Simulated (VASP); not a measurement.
BP, 4 atoms in the cell. The structure is orthorhombic, space group Imm2 (No. 44). The conventional cell has a = 3.170 Å, b = 3.196 Å, c = 4.520 Å, α = 90.00°, β = 90.00°, γ = 90.00°. B (site symmetry mm2) is surrounded by 4 P at 1.95 to 1.96 Å. P (site symmetry mm2) is surrounded by 4 B at 1.95 to 1.96 Å. The cell was built by a generator and isn't the measured one.

```yaml
Program: VASP 6.6.1
Task: band structure
Functional: LDA
Potentials_or_basis: VASP PAW LDA potentials, release 64 (B, P)
Cutoff: 520 eV
k_mesh: 8 × 5 × 7
Occupations: gaussian, width 0.02 eV
Spin: no spin polarisation
Further_INCAR_settings: ALGO = Fast; EDIFF = 1e-06
```

Potentials or basis: VASP PAW LDA potentials, release 64 (B, P).

Command:

```console
$ cat potpaw_LDA.64/B/POTCAR potpaw_LDA.64/P/POTCAR > POTCAR
$ cp INCAR.step1 INCAR
$ cp KPOINTS.step1 KPOINTS
$ mpirun -np 1 vasp_std > vasp.out
$ cp INCAR.step2 INCAR
$ cp KPOINTS.step2 KPOINTS
$ mpirun -np 1 vasp_std > vasp.out
```

Hardware: 1 thread of AMD EPYC 7R13 Processor (Zen 3), on a shared host.

Problem. Estimate the wall time of this run.

Solution. It took 63 s on 1 thread of AMD EPYC 7R13 Processor (Zen 3) (shared host), peak memory 0.14 GiB. Counts: scf iterations 8, k points 120.
